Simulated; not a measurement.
**Calculated quadrupolar parameters for LiNbO₂ at a changed volume**

The cell is a refined structure from the COD, relaxed with PBE at fixed cell and then changed (volume scaled by 0.94, ions relaxed).

```yaml
crystal:
  lattice:
    - [2.86137, 0.00000, 0.00000]
    - [-1.43069, 2.47802, 0.00000]
    - [0.00000, 0.00000, 10.24549]
  atoms:
    - { symbol: Li, position: [0.00000, 0.00000, 0.00000] }
    - { symbol: Li, position: [0.00000, 0.00000, 0.50000] }
    - { symbol: Nb, position: [0.33333, 0.66667, 0.75000] }
    - { symbol: Nb, position: [0.66667, 0.33333, 0.25000] }
    - { symbol: O, position: [0.33333, 0.66667, 0.12012] }
    - { symbol: O, position: [0.66667, 0.33333, 0.62012] }
    - { symbol: O, position: [0.33333, 0.66667, 0.37988] }
    - { symbol: O, position: [0.66667, 0.33333, 0.87988] }
```

Atom numbers follow the list; atoms alike are taken as one site, whose name carries the number of the first.

The numbers come from a DFT calculation (PBE, plane waves and PAW, scalar-relativistic, collinear spin, 420 eV cutoff, Γ-centred 12×12×3 k-points, Fermi–Dirac smearing 0.02 eV). Start moments as typed (μB): 2 on each Nb, none on the rest.

V_zz is the principal component of the electric field gradient with the largest magnitude, η = (V_xx − V_yy)/V_zz and C_Q = eQV_zz/h.

⁶Li: I = 1, Q = -0.8080 mb; ⁹³Nb: I = 9/2, Q = -320.0 mb; ¹⁷O: I = 5/2, Q = -25.58 mb. Quadrupole moments are those of Pyykkö's year-2017 table.

Q: Give the quadrupolar parameters of the distinct sites.

A: 

```csv
site,atoms (order as listed),first shell,V_zz (10²¹ V/m²),η,C_Q (MHz)
Li,"1, 2",6 O at 2.06 Å,0.051,0.00,-0.001
Nb,"3, 4",6 O at 2.12 Å,3.68,0.00,-28.5
O,"5, 6, 7, 8","3 Li at 2.06 Å, 3 Nb at 2.12 Å",-1.55,0.00,0.960
```

An axis of threefold or higher order runs through Li, Nb and O, so V_zz lies along it and η is zero.

Without spin–orbit coupling (the program notes it for Nb) the gradients can shift by some per cent, and by up to a factor of two, as the program warns. With these PAW files V_zz is typically within 2 to 3 % of all-electron values, but misses above 10 % occur on Li. At this changed cell the PBE pressure is 12 GPa. The start moments die out, and the run ends without spin.

Run time: the run behind this (8 atoms in its input) took 22 s on one thread of Intel Xeon Platinum 8488C (Sapphire Rapids), with a peak memory of 0.58 GiB. The command was `dft run input.yaml --threads 1 --pin off --max-ram 3072MiB --backend cpu --events-out ev --progress --plain --runs-dir out`. The host was shared with other jobs. The program was a development build.
